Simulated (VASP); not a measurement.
Wanted: the native input for a VASP 6.6.1 run.

* Task: single point
* Functional: r2SCAN
* Potentials or basis: VASP PAW PBE potentials, release 64 (Cd, Te, Hg)
* Cutoff: 520 eV
* k mesh: 6 × 6 × 4
* Occupations: fermi-dirac, width 0.02 eV
* Spin: no spin polarisation
* Dipole correction: no
* Further INCAR settings: ALGO = Normal; EDIFF = 1e-06; NBANDS = 26

Crystal: CdHgTe2.

```
Cd Te Hg
1.0
     4.50841    0.00000    0.00000
     0.00000    4.50841    0.00000
     0.00000    0.00000    6.54946
Cd Te Hg
1 2 1
Direct
  0.00000 0.00000 0.00000
  0.00000 0.50000 0.24877
  0.50000 0.00000 0.75123
  0.50000 0.50000 0.50000
```

The cell was built by a generator and needn't be a form met in nature.

The cell isn't the ideal one: biaxial_xy strain -3.0%.

One way to write it, as run:

POSCAR

```
CdHgTe2
1.0
    4.5084062511      0.0000000000      0.0000000000
    0.0000000000      4.5084062511      0.0000000000
    0.0000000000      0.0000000000      6.5494635341
Cd Te Hg
1 2 1
Direct
    0.0000000000      0.0000000000      0.0000000000
    0.0000000000      0.5000000000      0.2487723038
    0.5000000000      0.0000000000      0.7512276962
    0.5000000000      0.5000000000      0.5000000000
```

INCAR.step1

```
PREC = Accurate ; ENCUT = 520
ISMEAR = -1 ; SIGMA = 0.02
LREAL = False ; LASPH = True
NELM = 100 ; NBANDS = 26
GGA = PE ; ALGO = Normal
EDIFF = 1E-4 ; LWAVE = True
LCHARG = False
```

INCAR.step2

```
PREC = Accurate ; ENCUT = 520
EDIFF = 1E-6 ; ISMEAR = -1
SIGMA = 0.02 ; LREAL = False
LASPH = True ; NELM = 100
ALGO = Normal ; ISIF = 2
LWAVE = False ; LCHARG = False
METAGGA = R2SCAN ; LMIXTAU = True
NBANDS = 26 ; ISTART = 1
```

KPOINTS

```
regular mesh
0
Gamma
  6 6 4
```

Potentials or basis: VASP PAW PBE potentials, release 64 (Cd, Te, Hg).

Command:

```console
$ cat potpaw_PBE.64/Cd/POTCAR potpaw_PBE.64/Te/POTCAR potpaw_PBE.64/Hg/POTCAR > POTCAR
$ cp INCAR.step1 INCAR
$ mpirun -np 1 vasp_std > vasp.out
$ cp INCAR.step2 INCAR
$ mpirun -np 1 vasp_std > vasp.out
```

Results of the run:

* Pressure: 2.9 GPa
* Band gap on the k mesh: 0.40 eV, direct

Caveat: the PAW data sets were made with another functional, which shifts forces and pressure a little; spin-orbit coupling is left out, which moves the levels of the heavy elements.

Wall time 2.5 min on 1 thread of Intel(R) Xeon(R) Platinum 8488C (Sapphire Rapids) (shared host), peak memory 0.33 GiB.
